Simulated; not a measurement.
Level of theory: DFT, PBE, scalar-relativistic, no spin polarisation; plane waves to 420 eV with PAW datasets, 10×10×10 k-mesh, Gaussian smearing of 0.05 eV. The datasets are the program's generated set soft_2.

The calculation on X2SbN2, where X is one element, gave:

* Space group: I4/mmm (No. 139)
* Conventional cell: a = 4.057 Å, b = 4.057 Å, c = 13.884 Å, α = 90.00°, β = 90.00°, γ = 90.00°
* Volume: 22.85 Å³/atom
* Band gap: zero (metallic)
* Density of states at the Fermi level: 0.19 states/(eV·atom)
* Bader charges: X 2.20; N -1.65; Sb -1.09 e
* f electrons (orthogonalised atomic orbitals): X 0.71
* Formation energy from the elements (0 K, uncorrected): -1.51 eV/atom
* Bulk modulus (Birch–Murnaghan): 69 GPa
* Pressure derivative B0′: 4.3

Sites: X on 4e, N on 4d, Sb on 2a.

Task: Which element is X?
A. Ac
B. Th
C. Ra
D. Pa

Result: B. X is Th, so the compound is Th2SbN2.

The start was a prototype's sites filled with these elements; the Crystallography Open Database holds the compound in this structure.

Scalar-relativistic only: spin–orbit splittings of the heavy atoms' levels are missing. The cell is a metal with an odd number of electrons, and spin polarisation wasn't tried.

Wall times with 5 atoms in the input, where recorded: PBE fixed-volume relaxation (7 runs), 30 to 38 s each; PBE single point, 37 s. They ran on 4 threads of Arm Neoverse V2. Each time covers all that its run computed. The hosts were shared, so the times are rough. The program was a development build.
